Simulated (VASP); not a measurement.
Here is a VASP 6.6.1 calculation.

The input INCAR:

```
SYSTEM = Zr3Ge
ALGO = Normal ; EDIFF = 1E-6
EDIFFG = -0.01 ; ENCUT = 600
GGA = AM ; IBRION = 2
ISIF = 3 ; ISMEAR = -1
LASPH = .TRUE. ; LCHARG = .FALSE.
LREAL = .FALSE. ; LWAVE = .FALSE.
NELM = 100 ; NSW = 40
PREC = Accurate ; SIGMA = 0.05
```

KPOINTS

```
k-points
0
G
  5 5 5
  0 0 0
```

File POSCAR:

```
Zr3Ge
1.0
    0.0000000000      3.4440200000      3.4440200000
    3.4440200000      0.0000000000      3.4440200000
    3.4440200000      3.4440200000      0.0000000000
Zr Ge
3 1
Direct
    0.2500000000      0.2500000000      0.2500000000
    0.7500000000      0.7500000000      0.7500000000
    0.5000000000      0.5000000000      0.5000000000
    0.0000000000      0.0000000000      0.0000000000
```

Potentials or basis: VASP PAW PBE potentials, release 64 (Zr_sv, Ge_d).

Run with:

```sh
$ cat potpaw_PBE.64/Zr_sv/POTCAR potpaw_PBE.64/Ge_d/POTCAR > POTCAR
$ mpirun -np 1 vasp_std > vasp.out
```

(1) Estimate the relaxed volume.

(2) What does it give for the band gap on the k mesh?

Results:

(1) 19.57 Å³/atom.

(2) none (metal or under the smearing width).

Caveat: the PAW data sets were made with another functional, which shifts forces and pressure a little.

The AM05 cell relaxation behind this (4 atoms in its input) needed 92 s on one MPI rank of Intel Xeon Platinum 8488C (Sapphire Rapids). The host was shared with other jobs, which can slow a run.
